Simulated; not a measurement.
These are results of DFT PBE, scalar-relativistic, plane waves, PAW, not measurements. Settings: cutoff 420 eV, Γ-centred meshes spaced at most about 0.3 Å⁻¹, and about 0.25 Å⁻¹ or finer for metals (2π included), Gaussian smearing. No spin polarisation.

Each guess is relaxed in cell and atoms at zero pressure, on a coarse mesh first where it starts far from rest and then on a converged one. The steps can't lower the symmetry of the start, but it can rise. Energies are static (0 K, no zero-point motion).

Two unrelaxed guesses for YMg2O2:

A.

```
CELL_PARAMETERS angstrom
3.94280 0.00000 0.00000
0.00000 3.94280 0.00000
0.00000 0.00000 5.34830
ATOMIC_POSITIONS crystal
Y 0.00000 0.00000 0.00000
Mg 0.00000 0.50000 0.50000
Mg 0.50000 0.00000 0.50000
O 0.50000 0.50000 0.24000
O 0.50000 0.50000 0.76000
```

B.

```
CELL_PARAMETERS angstrom
-2.72112 2.72112 2.59102
2.72112 -2.72112 2.59102
2.72112 2.72112 -2.59102
ATOMIC_POSITIONS crystal
Y 0.50000 0.50000 0.00000
Mg 0.50000 0.00000 0.50000
Mg 0.00000 0.50000 0.50000
O 0.87230 0.87230 0.00000
O 0.12770 0.12770 0.00000
```

Question: Where do they end, and which end is lower?

Answer: A ends lower, by 1.04 eV/atom. A: P4/mmm at 16.6 Å³/atom → P4/mmm at 13.7 Å³/atom; B: I4/mmm at 15.3 Å³/atom → I4/mmm at 24.8 Å³/atom. Counting O atoms around Mg and Y (those within 1.25 times the shortest such distance or 1.15 times the sum of covalent radii; a plus sign parts nearer from farther groups; the shortest distance is added where it is long for a bond), the end of A has Y 8, Mg 4 and the end of B has Y 2, Mg 4+4 from 3.4 Å. The end of B holds O–O pairs (shortest 1.39 Å, as in superoxide); in the end of A the shortest O–O distance is 2.74 Å. End of A. Conventional cell: a = 3.529 Å, c = 5.511 Å. Y has 8 O at 2.85 Å and 8 Mg at 3.27 Å; Mg is surrounded by 4 O at 2.23 Å, 4 Mg at 2.50 Å and 4 Y at 3.27 Å; O has 4 Mg at 2.23 Å, 2 O at 2.74–2.77 Å and 4 Y at 2.85 Å. End of B. Conventional cell: a = 6.683 Å, c = 5.551 Å. Y has 2 O at 2.08 Å and 4 Mg at 3.34 Å; around Mg lie 2 Mg at 2.78 Å and 2 Y at 3.34 Å; O has 1 O at 1.39 Å and 1 Y at 2.08 Å.

Ends held by symmetry can be saddle points. Neither end is the lowest form computed: that has space group R-3m (No. 166) and lies 0.62 eV/atom below the better end. In P4/mmm, I4/mmm an odd number of electrons in the primitive cell allows no gap without spin; a larger cell or a magnetic state could open one. A magnetic state wasn't ruled out in cells without spin, among them P4/mmm, I4/mmm. Some types were kept out of the candidates beforehand, so the set may lack a known form.
